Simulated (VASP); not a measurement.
# Sn (Fd-3m) in VASP: further runs

One crystal, Sn, is run at these levels: PBEsol; tasks: band structure.

Program: VASP 6.6.1. These are calculated values, not measurements. Logs are shortened: lines on timing, memory, paths and dates and some standing lists are left out, and cuts for length are marked.

## 1. Starting point

It takes space group Fd-3m (No. 227, cubic). The conventional cell has a = 6.537 Å, b = 6.537 Å, c = 6.537 Å, α = 90.00°, β = 90.00°, γ = 90.00°. Sn (site symmetry -43m) is surrounded by 4 Sn at 2.83 Å.

The cell was built by a generator and needn't be a form met in nature.

## 2. Band structure, PBEsol

INCAR

```
SYSTEM = Sn
ALGO = Normal ; EDIFF = 1E-6
ENCUT = 520 ; GGA = PS
ICORELEVEL = 1 ; ISIF = 2
ISMEAR = 0 ; LASPH = .TRUE.
LCHARG = .FALSE. ; LREAL = .FALSE.
LWAVE = .FALSE. ; NBANDS = 21
NELM = 80 ; PREC = Accurate
SIGMA = 0.03
```

KPOINTS

```
k-points
0
G
  10 10 10
  0 0 0
```

POSCAR

```
Sn                                      
1.0
    0.0000000000      3.2685833775      3.2685833775
    3.2685833775      0.0000000000      3.2685833775
    3.2685833775      3.2685833775      0.0000000000
  Sn            
     2
Direct
     0.0000000000000000    0.0000000000000000    0.0000000000000000
     0.2500000000000000    0.2500000000000000    0.2500000000000000
```

KPOINTS_OPT

```
explicit points
209
Reciprocal
 0.0000000000  0.0000000000  0.0000000000 1
 0.0263157895  0.0000000000  0.0263157895 1
 0.0526315789  0.0000000000  0.0526315789 1
 0.0789473684  0.0000000000  0.0789473684 1
 0.1052631579  0.0000000000  0.1052631579 1
 0.1315789474  0.0000000000  0.1315789474 1
[... 201 lines left out ...]
 0.4250000000  0.0000000000  0.4250000000 1
 0.4500000000  0.0000000000  0.4500000000 1
```

Potentials or basis: VASP PAW PBE potentials, release 64 (Sn_d).

On the command line:

```sh
cat potpaw_PBE.64/Sn_d/POTCAR > POTCAR
mpirun -np 1 vasp_std > vasp.out
```

OUTCAR:

```text
SYSTEM = Sn
   EDIFF = 1E-6
   ENCUT = 520
   GGA = PS
   ISIF = 2
   ISMEAR = 0
   LASPH = .TRUE.
   LREAL = .FALSE.
   NELM = 80
   PREC = Accurate

 ion  position               nearest neighbor table
   1  0.000  0.000  0.000-   2 2.83   2 2.83   2 2.83   2 2.83
   2  0.250  0.250  0.250-   1 2.83   1 2.83   1 2.83   1 2.83

  LATTYP: Found a face centered cubic cell.
 ALAT       =     6.5371667550

  Lattice vectors:

 A1 = (   0.0000000000,   3.2685833775,   3.2685833775)
 A2 = (   3.2685833775,   0.0000000000,   3.2685833775)
 A3 = (   3.2685833775,   3.2685833775,   0.0000000000)

Analysis of symmetry for initial positions (statically):
=====================================================================
 Subroutine PRICEL returns:
 Original cell was already a primitive cell.

 Routine SETGRP: Setting up the symmetry group for a
 face centered cubic supercell.

 Subroutine GETGRP returns: Found 48 space group operations
 (whereof 24 operations were pure point group operations)
 out of a pool of 48 trial point group operations.

The static configuration has the point symmetry T_d .
 The point group associated with its full space group is O_h .

Analysis of symmetry for dynamics (positions and initial velocities):
=====================================================================
 Subroutine PRICEL returns:
 Original cell was already a primitive cell.

 Routine SETGRP: Setting up the symmetry group for a
 face centered cubic supercell.

 Subroutine GETGRP returns: Found 48 space group operations
 (whereof 24 operations were pure point group operations)
 out of a pool of 48 trial point group operations.

The dynamic configuration has the point symmetry T_d .
 The point group associated with its full space group is O_h .

 Subroutine INISYM returns: Found 48 space group operations
 (whereof 24 operations are pure point group operations),
 and found     1 'primitive' translations

----------------------------------------------------------------------------------------

                                     Primitive cell

  volume of cell :      69.8407

  direct lattice vectors                    reciprocal lattice vectors
     0.000000000  3.268583378  3.268583378    -0.152971469  0.152971469  0.152971469
     3.268583378  0.000000000  3.268583378     0.152971469 -0.152971469  0.152971469
     3.268583378  3.268583378  0.000000000     0.152971469  0.152971469 -0.152971469

  length of vectors
     4.622474942  4.622474942  4.622474942     0.264954356  0.264954356  0.264954356

  position of ions in fractional coordinates (direct lattice)
     0.000000000  0.000000000  0.000000000
     0.250000000  0.250000000  0.250000000

  ion indices of the primitive-cell ions
   primitive index   ion index
                 1           1
                 2           2

----------------------------------------------------------------------------------------

 KPOINTS: k-points

Automatic generation of k-mesh.
 Grid dimensions read from file:
 generate k-points for:   10   10   10

 Generating k-lattice:

  Cartesian coordinates                     Fractional coordinates (reciprocal lattice)
    -0.015297147  0.015297147  0.015297147     0.100000000  0.000000000  0.000000000
     0.015297147 -0.015297147  0.015297147     0.000000000  0.100000000  0.000000000
     0.015297147  0.015297147 -0.015297147     0.000000000  0.000000000  0.100000000

  Length of vectors
     0.026495436  0.026495436  0.026495436

  Shift w.r.t. Gamma in fractional coordinates (k-lattice)
     0.000000000  0.000000000  0.000000000

 Subroutine IBZKPT returns following result:
 ===========================================

 Found     47 irreducible k-points:

 Following reciprocal coordinates:
            Coordinates               Weight
  0.000000  0.000000  0.000000      1.000000
  0.100000  0.000000  0.000000      8.000000
  0.200000  0.000000  0.000000      8.000000
  0.300000  0.000000  0.000000      8.000000
  0.400000  0.000000  0.000000      8.000000
  0.500000  0.000000  0.000000      4.000000
[... 16 lines left out ...]
  0.300000  0.300000  0.000000      6.000000
  0.400000  0.300000  0.000000     24.000000
 [... further k-points ...]
   k-points           NKPTS =     47   k-points in BZ     NKDIM =     47   number of bands    NBANDS=     21
   number of dos      NEDOS =    301   number of ions     NIONS =      2
   total plane-waves  NPLWV =  46656
   dimension x,y,z NGX =    36 NGY =   36 NGZ =   36
   dimension x,y,z NGXF=    72 NGYF=   72 NGZF=   72
   ions per type =               2
   NGX,Y,Z   is equivalent  to a cutoff of  12.95, 12.95, 12.95 a.u.
   NGXF,Y,Z  is equivalent  to a cutoff of  25.89, 25.89, 25.89 a.u.
 SYSTEM =  Sn
   PREC   = accura    normal or accurate (medium, high low for compatibility)
   ISTART =      0    job   : 0-new  1-cont  2-samecut
   ICHARG =      2    charge: 1-file 2-atom 10-const
   ISPIN  =      1    spin polarized calculation?
   LNONCOLLINEAR =      F non collinear calculations
   LSORBIT =      F    spin-orbit coupling
   LASPH  =      T    aspherical Exc in radial PAW
   ENCUT  =  520.0 eV  38.22 Ry    6.18 a.u.   8.59  8.59  8.59*2*pi/ulx,y,z
   NELM   =     80;   NELMIN=  2; NELMDL= -5     # of ELM steps
   EDIFF  = 0.1E-05   stopping-criterion for ELM
   LREAL  =      F    real-space projection
   EDIFFG = 0.1E-04   stopping-criterion for IOM
   NSW    =      0    number of steps for IOM
   IBRION =     -1    ionic relax: 0-MD 1-quasi-New 2-CG
   NFREE  =      0    steps in history (QN), initial steepest desc. (CG)
   ISIF   =      2    stress and relaxation
   ISYM   =      2    0-nonsym 1-usesym 2-fastsym
   POTIM  = 0.5000    time-step for ionic-motion
   TEBEG  =    0.0;   TEEND  =   0.0 temperature during run
   PSTRESS=    0.0 pullay stress
   NELECT =      28.0000    total number of electrons
   NUPDOWN=      -1.0000    fix difference up-down
   EMIN   =  10.00;   EMAX   =-10.00  energy-range for DOS
   EFERMI =   0.00;   METHOD = LEGACY
   ISMEAR =     0;   SIGMA  =   0.03  broadening in eV -4-tet -1-fermi 0-gaus
   EFERMI_NEDOS =   21; number of points for ismear=-14 and -15
   IALGO  =     38    algorithm
   IMIX   =      4    mixing-type and parameters
     AMIX     =   0.40;   BMIX     =  1.00
     AMIX_MAG =   1.60;   BMIX_MAG =  1.00
  volume/ion in A,a.u.               =      34.92       235.65
  Fermi-wavevector in a.u.,A,eV,Ry     =   1.207141  2.281165 19.826260  1.457189
  Thomas-Fermi vector in A             =   2.342787
   LORBIT       =      0    0 simple, 1 ext, 2 COOP (PROOUT), +10 PAW based schemes
   GGA     = PS    functional components
   LHFCALC =     F    Hartree Fock is set to
   AEXX    =    0.0000 exact exchange contribution
   IVDW    =     0    specifies the selected vdW correction
   LEPSILON=     F    determine dielectric tensor
   LRPA    =     F    only Hartree local field effects (RPA)
 non-spin polarized calculation
 Gauss-broadening in eV      SIGMA  =   0.03
  energy-cutoff  :      520.00
  volume of cell :       69.84
 maximum number of plane-waves:      1901
 NGX is ok and might be reduce to    36
   NGX = 17   NGY = 17   NGZ = 17

 number of electron      27.9999987 magnetization

 Free energy of the ion-electron system (eV)
  ---------------------------------------------------
  ext. energy  EPLUGINS =         0.00000000
  ---------------------------------------------------
  free energy    TOTEN  =        -8.46274470 eV

  energy without entropy =       -8.46253430  energy(sigma->0) =       -8.46263950

 the core state eigenenergies are
   1-  1s -28997.6539  2s  -4369.1685  2p  -3920.7884  3s   -835.3570  3p   -688.9047
       3d   -463.6246  4s   -124.1907  4p    -79.9581
   2-  1s -28997.6539  2s  -4369.1685  2p  -3920.7884  3s   -835.3570  3p   -688.9047
       3d   -463.6246  4s   -124.1907  4p    -79.9581

 E-fermi :   5.1834     XC(G=0):  -8.9696

 val. band max:        5.1576643850   @ k =   0.1000   0.0000   0.0000
 cond. band min:       5.2192767557   @ k =   0.4000   0.0000   0.0000
 fundamental gap:      0.0616123708
 Fermi energy:         5.1834425666

 k-point     1 :       0.0000    0.0000    0.0000
  band No.  band energies     occupation
      1     -16.2967      2.00000
      2     -16.2967      2.00000
      3     -16.2967      2.00000
      4     -16.2393      2.00000
      5     -16.2393      2.00000
      6     -15.9452      2.00000
[... 13 lines left out ...]
     20      13.1774      0.00000
     21      13.1774      0.00000

 k-point     2 :       0.1000    0.0000    0.0000
  band No.  band energies     occupation
      1     -16.3039      2.00000
      2     -16.3039      2.00000
      3     -16.2944      2.00000
      4     -16.2294      2.00000
      5     -16.2294      2.00000
      6     -15.9621      2.00000
[... 13 lines left out ...]
     20      12.4485      0.00000
     21      12.4485      0.00000

 k-point     3 :       0.2000    0.0000    0.0000
  band No.  band energies     occupation
      1     -16.3159      2.00000
      2     -16.3159      2.00000
      3     -16.2882      2.00000
      4     -16.2107      2.00000
      5     -16.2107      2.00000
      6     -15.9805      2.00000
[... 13 lines left out ...]
     20      12.0480      0.00000
     21      12.0480      0.00000
[... 457 lines left out ...]
 k-point    23 :       0.3000    0.3000    0.0000
  band No.  band energies     occupation
      1     -16.3304      2.00000
      2     -16.3304      2.00000
      3     -16.2903      2.00000
      4     -16.1761      2.00000
      5     -16.1211      2.00000
      6     -16.0990      2.00000
[... 13 lines left out ...]
     20      13.9183      0.00000
     21      14.1736      0.00000

 k-point    24 :       0.4000    0.3000    0.0000
  band No.  band energies     occupation
      1     -16.3435      2.00000
      2     -16.3369      2.00000
      3     -16.2681      2.00000
      4     -16.1557      2.00000
      5     -16.1235      2.00000
      6     -16.0975      2.00000
[... 13 lines left out ...]
     20      14.3636      0.00000
     21      14.6222      0.00000

 [... further k-points ...]

------------------------ aborting loop because EDIFF is reached ----------------------------------------

  FORCE on cell =-STRESS in cart. coord.  units (eV):
  Direction    XX          YY          ZZ          XY          YZ          ZX
  --------------------------------------------------------------------------------------
  -------------------------------------------------------------------------------------
  Total       -0.0140308     -0.0140308     -0.0140308     -0.0000000      0.0000000     -0.0000000
  in kB       -0.3218733     -0.3218733     -0.3218733     -0.0000000      0.0000000     -0.0000000
  external PRESSURE =      -0.3218733 kB  Pullay stress =       0.0000000 kB

 VOLUME and BASIS-vectors are now :
 -----------------------------------------------------------------------------
  energy-cutoff  :      520.00
  volume of cell :       69.84
      direct lattice vectors                 reciprocal lattice vectors
     0.000000000  3.268583378  3.268583378    -0.152971469  0.152971469  0.152971469
     3.268583378  0.000000000  3.268583378     0.152971469 -0.152971469  0.152971469
     3.268583378  3.268583378  0.000000000     0.152971469  0.152971469 -0.152971469

 POSITION                                       TOTAL-FORCE (eV/Angst)
 -----------------------------------------------------------------------------------
      0.00000      0.00000      0.00000        -0.000000     -0.000000     -0.000000
      1.63429      1.63429      1.63429         0.000000      0.000000      0.000000
 -----------------------------------------------------------------------------------
    total drift:                                0.000000      0.000000      0.000000

  FREE ENERGIE OF THE ION-ELECTRON SYSTEM (eV)
  ---------------------------------------------------
  free  energy   TOTEN  =        -8.4627447030 eV

  energy  without entropy=       -8.4625342981  energy(sigma->0) =       -8.46263950
```

Run time: 77 s. Hardware: 1 thread of Intel Xeon 6975P-C (Granite Rapids), shared host; peak memory 0.25 GiB.

Results:

| Quantity | Value |
| --- | --- |
| Free energy | -8.4627 eV |
| Pressure | 0.0 GPa |
| Band gap along the path | none (metal or under the smearing width) |

Levels at the corners of the path, in eV from the Fermi level:
```tsv
point	band 10	band 11	band 12	band 13	band 14	band 15	band 16	band 17	band 18	band 19
Γ	-21.12	-10.41	-0.77	0.16	0.16	0.16	2.22	2.22	2.22	4.92
X	-21.06	-7.38	-7.38	-2.32	-2.32	0.86	0.86	7.65	7.65	9.15
X	-21.06	-7.38	-7.38	-2.32	-2.32	0.86	0.86	7.65	7.65	9.15
W	-21.04	-7.33	-7.33	-2.89	-2.89	3.41	3.41	4.05	4.05	8.97
W	-21.04	-7.33	-7.33	-2.89	-2.89	3.41	3.41	4.05	4.05	8.97
K	-21.04	-7.78	-6.91	-3.22	-1.97	1.13	3.37	5.70	5.99	6.71
K	-21.04	-7.78	-6.91	-3.22	-1.97	1.13	3.37	5.70	5.99	6.71
Γ	-21.12	-10.41	-0.77	0.16	0.16	0.16	2.22	2.22	2.22	4.92
Γ	-21.12	-10.41	-0.77	0.16	0.16	0.16	2.22	2.22	2.22	4.92
L	-21.08	-8.83	-6.16	-1.01	-1.01	-0.03	3.28	3.28	5.62	8.38
L	-21.08	-8.83	-6.16	-1.01	-1.01	-0.03	3.28	3.28	5.62	8.38
U	-21.04	-7.78	-6.91	-3.22	-1.97	1.13	3.37	5.70	5.99	6.71
U	-21.04	-7.78	-6.91	-3.22	-1.97	1.13	3.37	5.70	5.99	6.71
W	-21.04	-7.33	-7.33	-2.89	-2.89	3.41	3.41	4.05	4.05	8.97
W	-21.04	-7.33	-7.33	-2.89	-2.89	3.41	3.41	4.05	4.05	8.97
L	-21.08	-8.83	-6.16	-1.01	-1.01	-0.03	3.28	3.28	5.62	8.38
L	-21.08	-8.83	-6.16	-1.01	-1.01	-0.03	3.28	3.28	5.62	8.38
K	-21.04	-7.78	-6.91	-3.22	-1.97	1.13	3.37	5.70	5.99	6.71
U	-21.04	-7.78	-6.91	-3.22	-1.97	1.13	3.37	5.70	5.99	6.71
X	-21.06	-7.38	-7.38	-2.32	-2.32	0.86	0.86	7.65	7.65	9.15
```

Core levels (eV, on the scale of the bands):
| atom | levels |
| --- | --- |
| 1 Sn | 1s -28997.7, 2s -4369.2, 2p -3920.8, 3s -835.4, 3p -688.9, 3d -463.6, 4s -124.2, 4p -80.0 |
| 2 Sn | 1s -28997.7, 2s -4369.2, 2p -3920.8, 3s -835.4, 3p -688.9, 3d -463.6, 4s -124.2, 4p -80.0 |

Caveat: the PAW data sets were made with another functional, which shifts forces and pressure a little; spin-orbit coupling is left out, which moves the levels of the heavy elements.

## 3. Band structure, PBEsol, spin-orbit coupling, no magnetisation

INCAR

```
SYSTEM = Sn
ALGO = Normal ; EDIFF = 1E-6
ENCUT = 520 ; GGA = PS
GGA_COMPAT = .FALSE. ; ISIF = 2
ISMEAR = 0 ; LASPH = .TRUE.
LCHARG = .FALSE. ; LORBIT = 11
LREAL = .FALSE. ; LSORBIT = .TRUE.
LWAVE = .FALSE. ; MAGMOM = 0 0 0 0 0 0
NBANDS = 42 ; NELM = 80
PREC = Accurate ; SIGMA = 0.03
```

KPOINTS

```
k-points
0
G
  6 6 6
  0 0 0
```

POSCAR is that of step 2.

KPOINTS_OPT is that of step 2.

Potentials or basis: VASP PAW PBE potentials, release 64 (Sn_d).

On the command line:

```sh
cat potpaw_PBE.64/Sn_d/POTCAR > POTCAR
mpirun -np 1 vasp_ncl > vasp.out
```

It took 6.6 min on 1 thread of Intel Xeon 6975P-C (Granite Rapids), shared host; peak memory 0.39 GiB.

It converged, with:

* Free energy: -8.5437 eV
* Pressure: 0.1 GPa
* Valence electrons inside the program's atomic spheres: Sn 12.32

Caveat: the PAW data sets were made with another functional, which shifts forces and pressure a little.
